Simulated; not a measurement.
Computed with DFT PBE, scalar-relativistic, plane waves, PAW. All cells share a 420 eV cutoff and Γ-centred k meshes spaced about 0.3 Å⁻¹ or finer (0.25 for metals, 2π included). No spin polarisation.

Structures of Ta₄Ge, relaxed with PBE:

A.

```
Ta Ge
1.0
     2.33827    1.35000    4.68865
    -2.33827    1.35000    4.68865
     0.00000   -2.70000    4.68865
Ta Ge
4 1
Direct
  0.40229 0.40229 0.40229
  0.59771 0.59771 0.59771
  0.79892 0.79892 0.79892
  0.20108 0.20108 0.20108
  0.00000 0.00000 0.00000
```

B.

```
Ta Ge
1.0
    -3.57948    3.57948    1.74213
     3.57948   -3.57948    1.74213
     3.57948    3.57948   -1.74213
Ta Ge
4 1
Cartesian
  2.1426 -0.6654 1.7421
  1.4368 4.2449 0.0000
  2.9141 1.4368 0.0000
  0.6654 2.1426 1.7421
  0.0000 0.0000 0.0000
```

C.

```
Ta Ge
1.0
    -1.70242    1.70242    7.57300
     1.70242   -1.70242    7.57300
     1.70242    1.70242   -7.57300
Ta Ge
4 1
Direct
  0.19642 0.19642 0.00000
  0.80358 0.80358 0.00000
  0.40599 0.40599 0.00000
  0.59401 0.59401 0.00000
  0.00000 0.00000 0.00000
```

With PBE the energies per atom relative to A are: B −90 meV, C −176 meV.

Question: Does r2SCAN, as single points on these cells at 500 eV, keep the order?

Answer: The order stays C < B < A.

| cell | group | coarse PBE screen (meV/atom, to 10) | PBE, fine mesh (meV/atom) | r2SCAN at the PBE cell (meV/atom) | r2SCAN pressure (GPa) | gap PBE (eV) | gap r2SCAN (eV) |
| --- | --- | --- | --- | --- | --- | --- | --- |
| A | R-3m | 0 | 0 | 0 | -3.0 | 0.00 | 0.00 |
| B | I4/m | -80 | -90 | -95 | -3.0 | 0.00 | 0.00 |
| C | I4/mmm | -170 | -176 | -182 | -3.1 | 0.00 | 0.00 |

Energies count from A, gaps are read on the mesh, and pressure is positive in compression.

These runs have no spin–orbit coupling, which can matter for Ta. Cells relaxed within their symmetry can be saddle points.

Wall-clock times, where recorded: r2SCAN single point (3 runs, 5 atoms), 2 to 2.4 min each on one thread; PBE cell relaxation (3 runs, 5 atoms), 3.4 to 6.8 min each on one thread; PBE phonon run, 19 min on 3 threads. They ran on AMD EPYC 7R43 (Zen 3). Launch command of the longest: `dft run input.yaml --threads 3 --pin off --max-ram 7680MiB --backend cpu --events-out ev --progress --plain --runs-dir out`. Each time covers all that its run computed. The hosts were shared, and the program was a development build.
